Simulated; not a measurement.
The calculation used DFT PBE, scalar-relativistic, plane waves, PAW. All cells share a 420 eV cutoff and Γ-centred k meshes spaced at most about 0.3 Å⁻¹ (about 0.25 or finer for metals, 2π included). No spin polarisation.

These are static total energies at zero pressure.

Problem. Order these relaxed structures of Sc₂GaBiO₂ by energy, lowest first, with the energy over the lowest of them.
A.

```xyz
6
Lattice="3.8138 0.0000 0.0000 0.0000 3.8138 0.0000 0.0000 0.0000 7.1808" Properties=species:S:1:pos:R:3 pbc="T T T"
Sc    0.0000    0.0000    4.7386
Sc    1.9069    1.9069    6.5675
Ga    1.9069    1.9069    2.7828
Bi    0.0000    0.0000    1.5386
O     1.9069    0.0000    5.6802
O     0.0000    1.9069    5.6802
```

B.

```xyz
6
Lattice="3.4634 0.0000 0.0000 -1.7317 2.9994 0.0000 0.0000 0.0000 10.7765" Properties=species:S:1:pos:R:3 pbc="T T T"
Sc    0.0000    0.0000    1.6132
Sc    1.7317    0.9998    9.5210
Ga    0.0000    1.9996    3.8613
Bi    1.7317    0.9998    6.1475
O     0.0000    1.9996    9.3691
O     1.7317    0.9998    0.9078
```

C.

```xyz
6
Lattice="3.4357 0.0000 0.0000 -1.7178 2.9754 0.0000 0.0000 0.0000 11.6881" Properties=species:S:1:pos:R:3 pbc="T T T"
Sc    1.7178    0.9918    2.6190
Sc    0.0000    1.9836    9.0691
Ga    0.0000    0.0000    5.8440
Bi    0.0000    0.0000    0.0000
O     1.7178    0.9918    8.6684
O     0.0000    1.9836    3.0197
```

D.

```xyz
6
Lattice="4.2360 0.0000 0.0000 0.0000 4.2360 0.0000 0.0000 0.0000 6.2480" Properties=species:S:1:pos:R:3 pbc="T T T"
Sc    0.0000    0.0000    0.0000
Sc    2.1180    2.1180    0.0000
Ga    0.0000    0.0000    3.1240
Bi    2.1180    2.1180    3.1240
O     0.0000    2.1180    0.0000
O     2.1180    0.0000    0.0000
```

Solution. A (0 meV/atom), B (146 meV/atom), D (158 meV/atom), C (227 meV/atom). Forms: A P4mm; B P3m1; D P4/mmm; C P-3m1. Counting O atoms around Bi, Ga and Sc (those within 1.25 times the shortest such distance or 1.15 times the sum of covalent radii; the shortest distance is added where it is long for a bond; a slash parts the counts of unlike sites): A has Sc 4, Ga 4 from 3.5 Å, Bi 4 from 3.6 Å; B has Sc 3/4, Ga 3 from 3.6 Å, Bi 3 from 3.8 Å; D has Sc 4, Ga 8 from 3.8 Å, Bi 8 from 3.8 Å; C has Sc 3, Ga 6 from 3.5 Å, Bi 6 from 3.6 Å. All come from invented guesses.

The k mesh leaves some 4 meV/atom of noise in the energy of each metallic cell. Weakly bound directions are ill-defined at this level, which has no dispersion term (P-3m1), and this can change margins and order among such cells. These runs have no spin–orbit coupling, which can matter for Bi. Cells relaxed within their symmetry can be saddle points. Some candidate types were left out of the draw beforehand, so a known form may be missing.
